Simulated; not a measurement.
## Relaxing molybdenum (A15)

Level of theory: DFT, BLYP, plane waves (420 eV) with PAW, scalar-relativistic. (PAW data from PBE, frozen cores regenerated.)

k-point mesh 5×5×5, Fermi-Dirac smearing 0.1 eV, no spin polarisation. Cell and atoms relax.

Starting structure:

```xyz
8
Lattice="4.9960 0.0000 0.0000 0.0000 4.9960 0.0000 0.0000 0.0000 4.9960" Properties=species:S:1:pos:R:3 pbc="T T T"
Mo    0.0000    0.0000    0.0000
Mo    2.4980    2.4980    2.4980
Mo    1.2490    0.0000    2.4980
Mo    3.7470    0.0000    2.4980
Mo    2.4980    1.2490    0.0000
Mo    2.4980    3.7470    0.0000
Mo    0.0000    2.4980    1.2490
Mo    0.0000    2.4980    3.7470
```

Task: The pressure at the start is 17.3 GPa. By how much does the volume change?

Result: From 15.59 to 16.65 Å³ per atom, 6.8 %. The final cell has a = 5.107 Å.

Task: How much energy does the relaxation gain?

Result: 54.0 meV per atom.

Path of the relaxation (the plane waves are chosen anew near the end, which can shift the energy a little):

```tsv
step	E − E(final) (meV/atom)	V (Å³/atom)	P (GPa)	max force (eV/Å)
0	54.01	15.588	17.27	0.000
1	0.48	16.726	-1.04	0.000
2	0.22	16.657	-0.11	0.000
3	0.21	16.649	0.00	0.000
4	0.00	16.649	0.01	0.000
```

Timing: the BLYP relaxation behind this (8 atoms in its input) took 7.5 s (wall time) on 4 threads of Arm Neoverse V2, with a peak memory of 0.52 GiB. Command: `dft run input.yaml --threads 4 --pin off --max-ram 8192MiB --backend cpu --events-out ev --progress --plain --runs-dir out`. The host was shared, and the program was a development build.
